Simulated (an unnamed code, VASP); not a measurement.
BAs: VASP beside the unnamed code

```xyz
4
Lattice="3.3753 0.0000 0.0000 -1.6876 2.9231 0.0000 0.0000 0.0000 17.5000" Properties=species:S:1:pos:R:3 pbc="T T T"
B     0.0000    1.9487    4.5000
B     0.0000    1.9487    8.0000
As    1.6876    0.9744    4.5000
As    1.6876    0.9744    8.0000
```

Alike in both runs: task single point; functional PBE; dispersion D3(BJ); k mesh 9 × 9 × 1; occupations gaussian, width 0.05 eV; no spin polarisation.

|  | VASP | unnamed code |
| --- | --- | --- |
| version | VASP 6.6.1 | unnamed code |
| potentials or method | VASP PAW PBE potentials, release 64 (B, As) | scalar-relativistic, plane waves, PAW |
| plane-wave cutoff (eV) | 520 | 420 |
| valence electrons in the cell | 16 | 36 |

|  | VASP | unnamed code | unnamed code less VASP |
| --- | --- | --- | --- |
| gap on the k mesh at the Fermi level (eV) | 0.52 | 0.52 | -0.002 |
| least direct gap on the mesh (eV) | 0.65 | 0.66 | +0.005 |
| rms of the force components (eV/Å) | 0.148 | 0.147 | -0.0007 |

The two sets of potentials don't hold the same shells in valence.
